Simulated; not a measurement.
input.yaml

```yaml
crystal:
  lattice:
    - [2.5325640976, 0.0, 0.0]
    - [-1.2662820488, 2.1932648452, 0.0]
    - [0.0, 0.0, 4.0831718397]
  atoms:
    - { symbol: Co, position: [0.3333333333, 0.6666666667, 0.25], spin: 1.673 }
    - { symbol: Co, position: [0.6666666667, 0.3333333333, 0.75], spin: 1.673 }
hamiltonian:
  xc: blyp
  pseudopotentials:
    kind: paw
    paw:
      Co: "pseudopotentials/Co.paw"
basis:
  ecutwfc: 420
  fft_grid_basis: typed
kpoints:
  mp_grid: { grid: [23, 23, 13], shift: [0, 0, 0] }
magnetization:
  spin_polarized: true
scf:
  occupations: { method: fermi_dirac, width: 0.05 }
```

and its output:

```
Engine: dft, x86_64-unknown-linux-gnu
Pseudopotentials: kind: paw
Pseudopotential: Co, paw, valence charge 17, recommended cutoff 420 eV (normal) 
Functional definition: BLYP
  parameter beta = 0.0042
  parameter a = 0.04918
  parameter b = 0.132
  parameter c = 0.2533
  parameter d = 0.349
  exchange = b88_x(beta = beta)
  correlation = lyp_c(a = a, b = b, c = c, d = d)
Crystal: 2 atoms, lattice volume = 22.680 Å³
Basis set: ecut = 420 eV, 451 PW (Γ), exchange–correlation on 36×36×60 points (8 copies of the dense FFT grid, shifted against one another)
Bands: 23, of which v1, the nominal top of the filled ones, is band 17 counted from 1 (16 counted from 0)
Symmetry: 24 space group operations
Space group: P63/mmc (ITA 194), of the structure as read, at distance tolerance 2.8e-5 Å
Magnetic group: BNS 194.263 (UNI 1493), of the structure as read, at distance tolerance 2.8e-5 Å
k-points: 392 of 6877
Non-local potential: Co, projectors of the file, l = 0: 3, l = 1: 2, l = 2: 3, l = 3: 1
PAW form: soft (Blöchl's): semilocal exchange-correlation on the pseudo side does not see the compensation charge
PAW frozen core: Co, regenerated for the run's functional, and the local potential with it (the file was generated under x = pbe(κ = 0.804, μ = 0.2195149727645171), c = pbe(β = 0.06672455060314922))
PAW one-centre angular grid: Co, 590 points (default); XC on 64 Gauss nodes
Initial density: superposition of atomic densities (chi_scale 0.1, normalization cell)
Starting moments: Σ|m| = 3.346 μB on 2 of 2 sites
Initial wavefunctions: pseudopotential atomic-orbital guess
Functional: x = b88, c = lyp
SCF iter   1: F=—  HF=-10267.324209 eV  |F-HF|=—  |Δ(HF+E_count)|=         —  Δρ=1.01e-1 (↑5.78e-3 ↓1.01e-1)  dr2=1.26e0  dr2_m=5.58e-1  M=3.440 μB ∫|m|=3.604 μB  β_m=0.30  ethr=3.10e-3  ⟨swp⟩=5.6  Hψ=68664  notcnv=0
Mixer restart at iter 1: flushing history
SCF iter   2: F=—  HF=-10267.098197 eV  |F-HF|=—  |Δ(HF+E_count)|=   2.26e-1  Δρ=4.74e-2 (↑3.48e-2 ↓4.74e-2)  dr2=4.46e-2  dr2_m=3.46e-1  M=3.440 μB ∫|m|=3.642 μB  β_m=0.42  ethr=3.10e-3  ⟨swp⟩=2.5  Hψ=32169  notcnv=0  defer=301
SCF iter   3: F=—  HF=-10267.949487 eV  |F-HF|=—  |Δ(HF+E_count)|=   8.51e-1  Δρ=1.78e-2 (↑1.78e-2 ↓1.65e-2)  dr2=1.86e-3  dr2_m=6.05e-2  M=3.366 μB ∫|m|=3.616 μB  β_m=0.55  ethr=1.31e-4  ⟨swp⟩=2.2  Hψ=31107  notcnv=0  defer=301
SCF iter   4: F=—  HF=-10268.444142 eV  |F-HF|=—  |Δ(HF+E_count)|=   4.95e-1  Δρ=1.10e-2 (↑9.30e-3 ↓1.10e-2)  dr2=5.66e-2  dr2_m=1.17e-3  M=3.268 μB ∫|m|=3.563 μB  β_m=0.77  ethr=5.48e-6  ⟨swp⟩=2.3  Hψ=38067  notcnv=0  defer=277
SCF iter   5: F=—  HF=-10268.521008 eV  |F-HF|=—  |Δ(HF+E_count)|=   7.69e-2  Δρ=3.82e-3 (↑3.82e-3 ↓6.57e-4)  dr2=3.05e-3  dr2_m=5.76e-4  M=3.224 μB ∫|m|=3.528 μB  β_m=0.89  ethr=5.48e-6  ⟨swp⟩=2.2  Hψ=36500  notcnv=0  defer=266
SCF iter   6: F=—  HF=-10268.527675 eV  |F-HF|=—  |Δ(HF+E_count)|=   6.67e-3  Δρ=2.02e-3 (↑1.96e-3 ↓2.02e-3)  dr2=2.03e-3  dr2_m=2.95e-6  M=3.209 μB ∫|m|=3.521 μB  β_m=0.77  ethr=5.48e-6  ⟨swp⟩=2.0  Hψ=38256  notcnv=0  defer=253
SCF iter   7: F=—  HF=-10268.527624 eV  |F-HF|=—  |Δ(HF+E_count)|=   5.03e-5  Δρ=7.40e-4 (↑7.40e-4 ↓3.94e-4)  dr2=1.61e-4  dr2_m=6.47e-6  M=3.210 μB ∫|m|=3.522 μB  β_m=0.89  ethr=5.48e-6  ⟨swp⟩=2.1  Hψ=24012  notcnv=0  defer=243
SCF iter   8: F=—  HF=-10268.527623 eV  |F-HF|=—  |Δ(HF+E_count)|=   1.69e-6  Δρ=1.80e-4 (↑1.80e-4 ↓3.27e-5)  dr2=3.46e-6  dr2_m=2.06e-6  M=3.211 μB ∫|m|=3.522 μB  β_m=0.94  ethr=4.73e-7  ⟨swp⟩=2.4  Hψ=28074  notcnv=0  defer=243
SCF iter   9: F=—  HF=-10268.527623 eV  |F-HF|=—  |Δ(HF+E_count)|=   2.96e-8  Δρ=1.91e-5 (↑1.91e-5 ↓8.57e-6)  dr2=1.22e-8  dr2_m=3.70e-8  M=3.211 μB ∫|m|=3.522 μB  β_m=0.89  ethr=1.02e-8  ⟨swp⟩=2.3  Hψ=30468  notcnv=0  defer=243
SCF iter  10: F=-10268.527623 eV  HF=-10268.527623 eV  |F-HF|=2.49e-10  |Δ(HF+E_count)|=   1.18e-9  Δρ=3.07e-6 (↑2.58e-6 ↓3.07e-6)  dr2=6.76e-10  dr2_m=1.28e-9  M=3.211 μB ∫|m|=3.522 μB  ethr=3.59e-11  ⟨swp⟩=1.0  Hψ=49676  notcnv=0
SCF 1 converged in 10 iterations: F = -10268.527623 eV  dr2 = 6.76e-10
SCF converged after 10 iterations
Magnetization: 3.2107 μB (18.6054 up, 15.3946 down)
Absolute magnetization: 3.5232 μB (∫|ρ↑−ρ↓|, with the PAW one-centre terms)
Spin contamination: 0.0549 ħ² per cell (⟨S²⟩ above its minimum at these occupations)
Per-site moments (μB) at R_I (Å): [(1.6769973736836616, 1.0358624381497792), (1.6769973736836605, 1.0358624381497792)]
Free energy (F): -10268.527623 eV
Harris-Foulkes:  -10268.527623 eV  (|F-HF|=2.49e-10)
Internal energy: -10268.511848 eV  (E = F + TS)
E sigma→0 (E₀):  -10268.519735 eV
Entropy (-TS):   -0.015775 eV (-7.887 meV/atom)
Fermi energy:    18.153515 eV
--- Per-component energies (eV) ---
  E_band       = -500.879546
  E_kinetic    = 906.448114
  E_local      = -5800.573873  (includes V_loc(G=0)·N_el)
  E_nonlocal   = 908.208495
  E_hartree    = 2434.101205
  E_xc         = -314.083911
  E_vxc        = -403.909675  (∫ρ·V_xc dr)
  E_paw        = -3053.042300  (= ΣΔE_a)
  E_vpaw       = -979.253684  (= ΣTr[D̂ρ^β])
  E_aug_tail   = 0.000137  (compensation charges beyond the density's cutoff)
  E_ewald      = -5349.583895
  E_core_change = 0.014181  (= ΣΔE_core)
  E_smearing   = -0.015775  (= −TS)
  E_closure    = 0.000000  (closes the sum)
  Σ components = -10268.527623   (vs F -10268.527623, Δ=0.00e0)
```

Time and hardware: the run behind this (2 atoms in its input) needed 4.5 s of wall time on 4 threads (processor not recorded). The program was a development build.
